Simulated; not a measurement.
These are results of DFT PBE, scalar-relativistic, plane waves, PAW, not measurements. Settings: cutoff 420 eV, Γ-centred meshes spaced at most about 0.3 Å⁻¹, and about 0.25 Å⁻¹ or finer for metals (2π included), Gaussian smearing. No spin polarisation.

These are static total energies at zero pressure.

Question: Order these relaxed structures of Ga₂Sn₂O₃ by energy, lowest first, with the energy over the lowest of them.
A.

```cif
data_structure
_symmetry_space_group_name_H-M 'R-3m:H'
_symmetry_Int_Tables_number 166
_cell_length_a 3.1081
_cell_length_b 3.1081
_cell_length_c 43.3597
_cell_angle_alpha 90.000
_cell_angle_beta 90.000
_cell_angle_gamma 120.000
_cell_volume 362.74
loop_
_atom_site_label
_atom_site_type_symbol
_atom_site_symmetry_multiplicity
_atom_site_Wyckoff_symbol
_atom_site_fract_x
_atom_site_fract_y
_atom_site_fract_z
_atom_site_occupancy
Ga1 Ga 6 c 0.00000 0.00000 0.69898 1
Sn1 Sn 6 c 0.33333 0.66667 0.80107 1
O1 O 6 c 0.66667 0.33333 0.71566 1
O2 O 3 a 0.00000 0.00000 0.00000 1
```

B.

```cif
data_structure
_symmetry_space_group_name_H-M 'P4mm'
_symmetry_Int_Tables_number 99
_cell_length_a 3.9234
_cell_length_b 3.9234
_cell_length_c 9.0755
_cell_angle_alpha 90.000
_cell_angle_beta 90.000
_cell_angle_gamma 90.000
_cell_volume 139.70
loop_
_atom_site_label
_atom_site_type_symbol
_atom_site_symmetry_multiplicity
_atom_site_Wyckoff_symbol
_atom_site_fract_x
_atom_site_fract_y
_atom_site_fract_z
_atom_site_occupancy
Ga1 Ga 1 a 0.00000 0.00000 0.53726 1
Ga2 Ga 1 b 0.50000 0.50000 0.91257 1
Sn1 Sn 1 b 0.50000 0.50000 0.32961 1
Sn2 Sn 1 a 0.00000 0.00000 0.83526 1
O1 O 2 c 0.50000 0.00000 0.42796 1
O2 O 1 b 0.50000 0.50000 0.11793 1
```

C.

```cif
data_structure
_symmetry_space_group_name_H-M 'I2_13'
_symmetry_Int_Tables_number 199
_cell_length_a 8.9867
_cell_length_b 8.9867
_cell_length_c 8.9867
_cell_angle_alpha 90.000
_cell_angle_beta 90.000
_cell_angle_gamma 90.000
_cell_volume 725.78
loop_
_atom_site_label
_atom_site_type_symbol
_atom_site_symmetry_multiplicity
_atom_site_Wyckoff_symbol
_atom_site_fract_x
_atom_site_fract_y
_atom_site_fract_z
_atom_site_occupancy
Ga1 Ga 8 a 0.97425 0.47424 0.02576 1
Sn1 Sn 8 a 0.28155 0.21845 0.78155 1
O1 O 12 b 0.50000 0.25000 0.87474 1
```

Answer: A (0 meV/atom), C (161 meV/atom), B (189 meV/atom). Forms: A R-3m; C I2_13; B P4mm. Counting O atoms around Ga and Sn (those within 1.25 times the shortest such distance or 1.15 times the sum of covalent radii, 1.27 where that leaves under three; a plus sign parts nearer from farther groups; the shortest distance is added where it exceeds 1.18 times the sum of covalent radii; a slash parts the counts of unlike sites): A has Ga 3+3, Sn 3 from 4.1 Å; C has Ga 3, Sn 3; B has Ga 1/4, Sn 1+4/4+4 from 3.8 Å. All come from invented guesses.

The k mesh leaves some 4 meV/atom of noise in the energy of each metallic cell. No dispersion correction is applied, so the spacing and binding between layers, chains or molecules are poorly described (R-3m), and this can change margins and order among such cells. Cells relaxed within their symmetry can be saddle points. Some structure types and database cells were kept out of the candidates from the start, so a known form may be missing.
